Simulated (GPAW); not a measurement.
The system is PdS2.

```
Pd S
1.0
     3.51405    0.00000    0.00000
    -1.75703    3.04326    0.00000
     0.00000    0.00000    5.66889
Pd S
1 2
Direct
  0.00000 0.00000 0.00000
  0.33333 0.66667 0.25200
  0.66667 0.33333 0.74800
```

The cell comes from a database or a generator and needn't be the stable form of this composition.

Alike in all runs: program GPAW 26.7.0; functional r2SCAN; potentials or basis GPAW PAW data sets (gpaw-data 1.2.1); cutoff 600 eV; basis pw; k mesh 6 × 6 × 4; occupations gaussian, width 0.05 eV.

The same cell was started in several ways:

| start | free energy over the lowest (meV/atom) | net moment (μB) | site or absolute moments (μB) | gap |
| --- | --- | --- | --- | --- |
| collinear spin, ferromagnetic start of up to 1 μB; fixed moment 1 | 143.4 | 1.00 | Pd +0.26; S +0.23 | - |
| collinear spin, ferromagnetic start of up to 0.5 μB | 0.0 | 0.00 | - | 0.36 eV |
| collinear spin, zero start | 0.0 | 0.00 | - | 0.36 eV |

Runs with fixed or held moments lie higher by the price of the constraint. A still lower state may exist.

Caveats: the cell is far from rest, so the order of the states can change on relaxing; the total moment is fixed, so each spin has its own Fermi level (some runs).

Run times: 3 timed runs behind this (r2SCAN single point; inputs of 3 atoms) took 2.3 to 2.6 min of wall time each, on one thread of Arm Neoverse V1. The hosts were shared with other jobs.
